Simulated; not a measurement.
Sc₃BN₄, ordered on the wurtzite lattice with 8 atoms a cell (it has left that coordination), 8 atoms and 56 valence electrons in a cell of about 100 Å³, was run 7 times, each time on 4 threads of AMD EPYC 9B45 (Zen 5), with other jobs on the host. The times are single readings and vary with the host's load.

```json
{"run": "relaxation, PBE", "k mesh": "12×12×2", "irreducible k": "38", "cutoff (eV)": "420", "plane waves": "1989", "bands": "36", "SCF iterations": "82", "wall time": "12 s", "peak host memory (GiB)": "0.51"}
{"run": "relaxation, r2SCAN", "k mesh": "12×12×2", "irreducible k": "38", "cutoff (eV)": "500", "plane waves": "2557", "bands": "36", "SCF iterations": "52", "wall time": "?", "peak host memory (GiB)": "?"}
{"run": "bands, PBE", "k mesh": "12×12×4", "irreducible k": "69", "cutoff (eV)": "420", "plane waves": "1953", "bands": "34", "SCF iterations": "8", "wall time": "3 s", "peak host memory (GiB)": "0.56"}
{"run": "single point, r2SCAN", "k mesh": "12×12×4", "irreducible k": "69", "cutoff (eV)": "500", "plane waves": "2557", "bands": "34", "SCF iterations": "9", "wall time": "?", "peak host memory (GiB)": "?"}
{"run": "single point, HSE06", "k mesh": "6×6×2", "irreducible k": "14", "cutoff (eV)": "420", "plane waves": "1953", "bands": "34", "SCF iterations": "21", "wall time": "37 s", "peak host memory (GiB)": "2"}
{"run": "field response, r2SCAN", "k mesh": "9×9×2", "irreducible k": "50", "cutoff (eV)": "500", "plane waves": "2557", "bands": "36", "SCF iterations": "17", "wall time": "52 s", "peak host memory (GiB)": "1.9"}
{"run": "single point, PBE0", "k mesh": "6×6×2", "irreducible k": "14", "cutoff (eV)": "420", "plane waves": "1953", "bands": "34", "SCF iterations": "23", "wall time": "?", "peak host memory (GiB)": "?"}
```

Question: Estimate the missing times and memories.

Answer:
```csv
run,wall time,peak host memory (GiB)
"relaxation, r2SCAN",17 s,0.69
"single point, r2SCAN",5.4 s,0.74
"single point, PBE0",39 s,2
```
